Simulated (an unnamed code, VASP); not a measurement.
# C (free graphene) in two plane-wave programs, part 2 of 2

One calculation is typed for both programs; each brings its own data sets. How far apart do they land? The cell is taken from a series of runs on this material, whose earlier steps may have relaxed, scaled, displaced or heated it; both programs get it as it stands.

VASP 6.6.1 and the unnamed code.

So far: Starting point; VASP: single point, HSE06.

## (3) the unnamed code: single point, HSE06

Level of this step: the unnamed code beside VASP: Kohn-Sham DFT, plane waves, HSE06 (unnamed code).

The unnamed code runs on its default PAW (the set named soft_2) files.

The same cell, functional, mesh and smearing now go to the unnamed code, which takes its cutoff from its data sets.

File input.yaml:

```yaml
crystal:
  lattice:
    - [2.461, 0.0, 0.0]
    - [-1.2305, 2.1312885187, 0.0]
    - [0.0, 0.0, 16.0]
  atoms:
    - { symbol: C, position: [0.0, 0.0, 0.5] }
    - { symbol: C, position: [0.6666666667, 0.3333333333, 0.5] }
hamiltonian:
  xc: hse06
kpoints:
  mp_grid: { grid: [18, 18, 1] }
scf:
  occupations: { method: fermi_dirac, width: 0.05 }
  convergence: { dr2_threshold: 1.0e-09 }
efield:
  axis: 3
  dipole_correction: true
output:
  write_potential: true
  write_density: true
  volumetric_format: npy
```

Run with:

```sh
$ dft run input.yaml --threads 4 --pin off --max-ram 8192MiB --backend cpu --events-out ev --progress --plain --runs-dir out
```

Numbers of over 12 decimals in the logs are rounded to 6 here.

What it wrote:

```text
Engine: dft, x86_64-unknown-linux-gnu
Pseudopotentials: kind: paw
Pseudopotential: C, paw, valence charge 4, recommended cutoff 420 eV (normal), C.paw
Functional definition: HSE06
  parameter a = 0.25
  parameter omega = 0.11/bohr
  exchange = pbe_x - a*pbe_x_sr(omega) + a*exact_x_sr(omega)
  correlation = pbe_c
Crystal: 2 atoms, lattice volume = 83.922 Å³
Basis set: ecut = 420 eV, 1583 PW (Γ)
Bands: 8, of which v1, the nominal top of the filled ones, is band 4 counted from 1 (3 counted from 0)
Symmetry: 12 space group operations
k-points: 37 of 324
Non-local potential: C, projectors of the file, l = 0: 2, l = 1: 2, l = 2: 1
PAW form: soft (Blöchl's): semilocal exchange-correlation on the pseudo side does not see the compensation charge
PAW frozen core: C, regenerated for the run's functional, and the local potential with it (the file was generated under x = pbe(κ = 0.804, μ = 0.219515), c = pbe(β = 0.066725))
PAW one-centre angular grid: C, 110 points (default); XC on 64 Gauss nodes
Initial density: superposition of atomic densities (neutral atoms: chi_scale 0, normalization atom), corrected by the library's trained network
Initial wavefunctions: pseudopotential atomic-orbital guess
Functional: x = pbe(κ = 0.804, μ = 0.219515), c = pbe(β = 0.066725), warm-up for x = pbe(κ = 0.804, μ = 0.219515) + 0.25 (exact − pbe) at short range (hse, ω = 0.207870 Å⁻¹), c = pbe(β = 0.066725); HSE06 as pw.x's `hse` composes it (authors' and Libxc's form: `xc: wpbeh`)
SCF iter   1: F=—  HF=-501.882470 eV  |F-HF|=—  |Δ(HF+E_count)|=         —  Δρ=1.99e-3  dr2=2.82e-3  ethr=1.77e-3  p=0.000 e·Å  D=6.46e-14 V/Å  ΔV_dip=-0.00 eV  dr2_dipole=1.06e-11  V_vac-E_F(+/−)=4.32/4.32 eV  ⟨swp⟩=11.8  Hψ=1941  notcnv=0
efield: sawtooth ramp at fractional position 0.9500 (placed from the atoms, in the widest stretch of the axis that holds none; the zero of the levels goes with the place), width 0.1000; the density the first Hamiltonian is built on has a dipole p = 0.000 e·Å; the dipole correction subtracts the counter field D = 6.46e-14 V/Å, which shifts the + side's vacuum level by -0.00 eV against the − side's; the planar-averaged density in the ramp window peaks in size at 5.1e-5 e/Å³
preconditioner: auto → none  [metal: Δε(μ)=0.000 eV  Ē_g=16.328 eV  σ=0.050 eV  W_gap=0.00  n_scr=8 (ndim 8)  ℏωp=11.5 eV  f_vac=0.742  D(μ)=0.12/eV (n_scr^D=2)  sad-step TF]
SCF iter   2: F=—  HF=-501.882257 eV  |F-HF|=—  |Δ(HF+E_count)|=   2.12e-4  Δρ=1.09e-3  dr2=1.11e-3  ethr=3.53e-5  p=-0.000 e·Å  D=-1.35e-9 V/Å  ΔV_dip=0.00 eV  dr2_dipole=7.18e-16  V_vac-E_F(+/−)=4.30/4.30 eV  ⟨swp⟩=3.7  Hψ=695  notcnv=0  defer=11  κ⁻¹=1.0e0(r=1)
iter 3 solved again at ethr=5.67e-7 eV; its pass at ethr=1.39e-5 eV (dr2=4.54e-5 eV) is discarded
SCF iter   3: F=—  HF=-501.882139 eV  |F-HF|=—  |Δ(HF+E_count)|=   1.19e-4  Δρ=2.36e-4  dr2=4.66e-5  ethr=5.67e-7  p=0.000 e·Å  D=4.64e-6 V/Å  ΔV_dip=-0.00 eV  dr2_dipole=3.10e-11  V_vac-E_F(+/−)=4.24/4.24 eV  ⟨swp⟩=2.2  Hψ=1315  notcnv=0  κ⁻¹=1.6e-2(r=2)
SCF iter   4: F=—  HF=-501.882218 eV  |F-HF|=—  |Δ(HF+E_count)|=   7.93e-5  Δρ=5.14e-5  dr2=1.40e-6  ethr=5.67e-7  p=-0.000 e·Å  D=-5.63e-6 V/Å  ΔV_dip=0.00 eV  dr2_dipole=5.82e-11  V_vac-E_F(+/−)=4.23/4.23 eV  ⟨swp⟩=3.8  Hψ=663  notcnv=0  defer=1  κ⁻¹=7.4e-4(r=3)
SCF iter   5: F=—  HF=-501.882261 eV  |F-HF|=—  |Δ(HF+E_count)|=   4.26e-5  Δρ=1.03e-5  dr2=6.94e-8  ethr=1.75e-8  p=0.000 e·Å  D=4.03e-6 V/Å  ΔV_dip=-0.00 eV  dr2_dipole=3.37e-11  V_vac-E_F(+/−)=4.23/4.23 eV  ⟨swp⟩=3.8  Hψ=753  notcnv=0  defer=3  κ⁻¹=3.6e-5(r=4)
SCF iter   6: F=—  HF=-501.882262 eV  |F-HF|=—  |Δ(HF+E_count)|=   1.52e-6  Δρ=2.65e-6  dr2=3.17e-9  ethr=8.68e-10  p=-0.000 e·Å  D=-5.62e-6 V/Å  ΔV_dip=0.00 eV  dr2_dipole=7.06e-11  V_vac-E_F(+/−)=4.23/4.23 eV  ⟨swp⟩=3.2  Hψ=600  notcnv=0  κ⁻¹=3.5e-6(r=5)
SCF iter   7: F=-501.882262 eV  HF=-501.882262 eV  |F-HF|=6.76e-9  |Δ(HF+E_count)|=   9.63e-8  Δρ=7.90e-7  dr2=2.82e-10  ethr=3.96e-11  p=0.000 e·Å  D=1.74e-6 V/Å  ΔV_dip=-0.00 eV  dr2_dipole=7.12e-12  V_vac-E_F(+/−)=4.23/4.23 eV  ⟨swp⟩=3.1  Hψ=563  notcnv=0
SCF 1 converged in 7 iterations: F = -501.882262 eV  dr2 = 2.82e-10
  greatest PAW one-centre occupation: 0.673 electrons in one spin orbital (limit 2), on the C atom at site 1 (counted from 0), in its partial waves of l = 0
Initial density: handed on by an earlier stage of this run
Initial wavefunctions: those handed on with the density
Functional: x = pbe(κ = 0.804, μ = 0.219515) + 0.25 (exact − pbe) at short range (hse, ω = 0.207870 Å⁻¹), c = pbe(β = 0.066725); HSE06 as pw.x's `hse` composes it (authors' and Libxc's form: `xc: wpbeh`)
[...]
Frozen-core exchange: fock
iter 1 solved again at ethr=7.23e-5 eV; its pass at ethr=1.00e-1 eV (dr2=5.78e-3 eV) is discarded
SCF iter   1: F=—  HF=-501.888432 eV  |F-HF|=—  |Δ(HF+E_count)|=         —  Δρ=3.82e-3  dr2=6.51e-3  ethr=7.23e-5  p=0.000 e·Å  D=1.74e-6 V/Å  ΔV_dip=-0.00 eV  dr2_dipole=4.17e-9  V_vac-E_F(+/−)=4.20/4.20 eV  ⟨swp⟩=7.1  Hψ=1774  notcnv=1
[...]
SCF iter   5: F=-501.887181 eV  HF=-501.887181 eV  |F-HF|=8.21e-8  |Δ(HF+E_count)|=   3.14e-6  Δρ=1.35e-5  dr2=1.55e-6  ethr=1.05e-7  p=-0.000 e·Å  D=-2.84e-5 V/Å  ΔV_dip=0.00 eV  dr2_dipole=2.95e-9  V_vac-E_F(+/−)=4.31/4.31 eV  ⟨swp⟩=2.1  Hψ=454  notcnv=0  defer=4
SCF 2 stopped early in 5 iterations: F = -501.887181 eV  dr2 = 1.55e-6
  greatest PAW one-centre occupation: 0.677 electrons in one spin orbital (limit 2), on the C atom at site 1 (counted from 0), in its partial waves of l = 0
hybrid outer 1: dexx = +1.779e-3 eV, tail = 1.15e-5 eV
Exchange kernel: α = 0.2500, screened, ω = 0.2079 Å⁻¹, Wigner–Seitz truncation, v(0) = 1042.8476 eV·Å³, q-mesh 18×18×1, nearest image of the exchange supercell L = 16.00 Å, pair-density grid 15×15×75, without the augmentation charges, whose exchange is taken in its separable form by FFT convolution over the k-point mesh (sized by the pseudopotential files, 15×15×108 at the most), smooth part of the exact exchange by density-matrix convolution
Frozen-core exchange: fock
SCF iter   1: F=—  HF=-501.887256 eV  |F-HF|=—  |Δ(HF+E_count)|=         —  Δρ=3.76e-5  dr2=3.90e-7  ethr=7.18e-7  p=0.000 e·Å  D=1.94e-5 V/Å  ΔV_dip=-0.00 eV  dr2_dipole=1.45e-10  V_vac-E_F(+/−)=4.31/4.31 eV  ⟨swp⟩=7.2  Hψ=1148  notcnv=1
efield: sawtooth ramp at fractional position 0.9500 (kept from the solve that this one continues, or follows in the run), width 0.1000; the density the first Hamiltonian is built on has a dipole p = 0.000 e·Å; the dipole correction subtracts the counter field D = 1.94e-5 V/Å, which shifts the + side's vacuum level by -0.00 eV against the − side's; the planar-averaged density in the ramp window peaks in size at 3.5e-8 e/Å³
preconditioner: auto → none  [insulator: Δε(μ)=1.100 eV  Ē_g=18.154 eV  σ=0.050 eV  W_gap=0.50  n_scr=8 (ndim 8)  ℏωp=11.5 eV  f_vac=0.752  D(μ)=0.12/eV (n_scr^D=2)]
SCF iter   2: F=—  HF=-501.887256 eV  |F-HF|=—  |Δ(HF+E_count)|=   4.00e-8  Δρ=1.85e-5  dr2=1.18e-7  ethr=4.46e-9  p=0.000 e·Å  D=6.86e-6 V/Å  ΔV_dip=-0.00 eV  dr2_dipole=5.70e-14  V_vac-E_F(+/−)=4.31/4.31 eV  ⟨swp⟩=3.0  Hψ=533  notcnv=0  defer=1  κ⁻¹=1.0e0(r=1)
iter 3 solved again at ethr=2.61e-12 eV; its pass at ethr=1.05e-9 eV (dr2=2.09e-10 eV) is discarded
SCF iter   3: F=—  HF=-501.887255 eV  |F-HF|=—  |Δ(HF+E_count)|=   2.43e-8  Δρ=7.21e-7  dr2=1.52e-8  ethr=2.61e-12  p=0.000 e·Å  D=6.38e-6 V/Å  ΔV_dip=-0.00 eV  dr2_dipole=1.24e-11  V_vac-E_F(+/−)=4.31/4.31 eV  ⟨swp⟩=3.8  Hψ=1077  notcnv=0  κ⁻¹=8.2e-3(r=2)
eigensolver tolerance schedule calibrated: the retry pair's looser diagonalisation under-reported the residual by θ = 0.28 (0.11/decade); ethr = c·dr2/N_el runs at the constant in force after the calibration composes with the one it found (an armed cap, an earlier calibration), c = 8.4e-2
SCF iter   4: F=—  HF=-501.887256 eV  |F-HF|=—  |Δ(HF+E_count)|=   2.26e-7  Δρ=2.72e-6  dr2=2.95e-9  ethr=2.61e-12  p=0.000 e·Å  D=3.04e-6 V/Å  ΔV_dip=-0.00 eV  dr2_dipole=1.22e-11  V_vac-E_F(+/−)=4.31/4.31 eV  ⟨swp⟩=5.2  Hψ=825  notcnv=0  defer=1  κ⁻¹=8.2e-3(r=2)
SCF iter   5: F=-501.887256 eV  HF=-501.887256 eV  |F-HF|=2.71e-11  |Δ(HF+E_count)|=   1.11e-9  Δρ=5.61e-7  dr2=7.26e-10  ethr=2.61e-12  p=-0.000 e·Å  D=-3.63e-7 V/Å  ΔV_dip=0.00 eV  dr2_dipole=2.29e-13  V_vac-E_F(+/−)=4.31/4.31 eV  ⟨swp⟩=3.0  Hψ=596  notcnv=0
SCF 3 converged in 5 iterations: F = -501.887256 eV  dr2 = 7.26e-10
  greatest PAW one-centre occupation: 0.677 electrons in one spin orbital (limit 2), on the C atom at site 0 (counted from 0), in its partial waves of l = 0
hybrid outer 2: dexx = +3.350e-7 eV, tail = 5.70e-9 eV, Δε = 2.86e-3 eV (about 6.78e-5 eV left of the loop's levels)
WARN: The output density's exchange-correlation potential varies sharply where the density is thin. Do not read a vacuum level from v_tot or v_xc, or from such a field of the output density. On a cell that repeats whose density bears no net charge and no dipole along the vacuum's axis use v_es (v_loc + v_h of the components); under efield.dipole_correction with no amplitude use v_es + v_field, which holds any externa [...]
hybrid SCF converged: 2 outer / 10 inner (+7 warm-up), last move |dexx| = 3.35e-7 eV, tail = 5.70e-9 eV
Stability not checked: this state was not tested for a lower state beside it, because the functional holds exact exchange (a hybrid, or Hartree-Fock), whose exchange loop this test does not read (fock_operator; see scf.lower_state_search)
Free energy (F): -501.887256 eV
Frozen-core exchange: fock
Harris-Foulkes:  -501.887256 eV  (|F-HF|=2.71e-11)
Internal energy: -501.886400 eV  (E = F + TS)
E sigma→0 (E₀):  -501.886828 eV
Entropy (-TS):   -0.000856 eV (-0.428 meV/atom)
Fermi energy:    -1.932042 eV
Dipole field:    D = 0.000001 V/Å  (p = 0.000000 e·Å, saw-weighted, corrected)
Work function:   Φ+ = 4.3103 eV   Φ− = 4.3103 eV
Levels:          The Fermi level and band energies are counted from a zero that moves with the ramp; work functions are not
--- Per-component energies (eV) ---
  E_band       = -100.565387
  E_kinetic    = 181.308756
  E_local      = -2558.896035  (includes V_loc(G=0)·N_el)
  E_nonlocal   = 53.638065
  E_hartree    = 1183.456229
  E_xc         = -77.650010
  E_vxc        = -95.170728  (∫ρ·V_xc dr)
  E_exx        = -17.966483  (= α·E_x^exact, valence–valence)
  E_paw        = -198.871501  (= ΣΔE_a)
  E_vpaw       = -12.424894  (= ΣTr[D̂ρ^β])
  E_aug_tail   = 0.000015  (compensation charges beyond the density's cutoff)
  E_efield     = 0.000000  (sawtooth field / dipole correction)
  E_vefield    = 0.000000  (∫n·V_field dr)
  E_ewald      = 933.129002
  E_core_change = -0.034436  (= ΣΔE_core)
  E_smearing   = -0.000856  (= −TS)
  E_closure    = -0.000000  (closes the sum)
  Σ components = -501.887256   (vs F -501.887256, Δ=-5.68e-14)
--- Band table (eV; the first three rows and the last of 37) ---
  k-point 0: bands = ["-24.0493", "-10.8402", "-5.9643", "-5.9643", "1.5452", "2.3561"]
  k-point 1: bands = ["-23.9696", "-10.7420", "-6.2862", "-6.1319", "1.6456", "2.4571"]
  k-point 2: bands = ["-23.7308", "-10.4480", "-7.1739", "-6.5797", "1.9469", "2.7598"]
  k-point 36: bands = ["-16.4820", "-16.4820", "-14.1062", "-1.9320", "-1.9320", "9.1797"]
  guard bands above this table: 2 of the run's 8 bands. The solve was not asked for them (output.publish_guard_bands: true or output.eigenvalues: true publishes all)
```

It took 17 s on 4 threads of Intel Xeon at 2.30GHz, shared host; peak memory 2.4 GiB.

## (4) Comparison

Known differences besides the potentials themselves: exact exchange at q = 0 is treated differently, which shows on coarse meshes; VASP keeps PBE cores, the unnamed code makes them for the functional; the cutoff is 420 eV in the unnamed code and 520 eV in VASP; VASP takes a coarser grid for exact exchange (PRECFOCK = Fast). Total energies have different zeros and are not compared.

The two programs side by side:

```tsv
quantity	unnamed code	VASP	difference
work function, lower of the two faces (eV)	4.31	4.28	+0.03
work function, higher of the two faces (eV)	4.31	4.28	+0.03
```

Where the cell holds vacuum, a pressure given here is an average over it and none of the material.

## (5) What came out

| Item | Value |
| --- | --- |
| difference in work function, higher of the two faces (single point, HSE06) | 0.030 eV |

The difference in work function, higher of the two faces is 0.030 eV (single point, HSE06). Such differences can come from data sets, numerical settings and the points named under the comparisons, not from the functional's error against experiment.

[Lines on the potential files, build, host, timing and source positions are cut from VASP's logs without a mark.]

[Logs are printed without paths, hosts, clocks, repeated set-up lines and the standing remarks that a program may print on its own settings, such as how far it seeks lower states.]

[Hosts, paths, dates, database ids (printed as entryN), source tags and the programs' standing remarks are cut or masked in the printed files.]

[VASP runs that did not converge can be left out without a line of their own.]
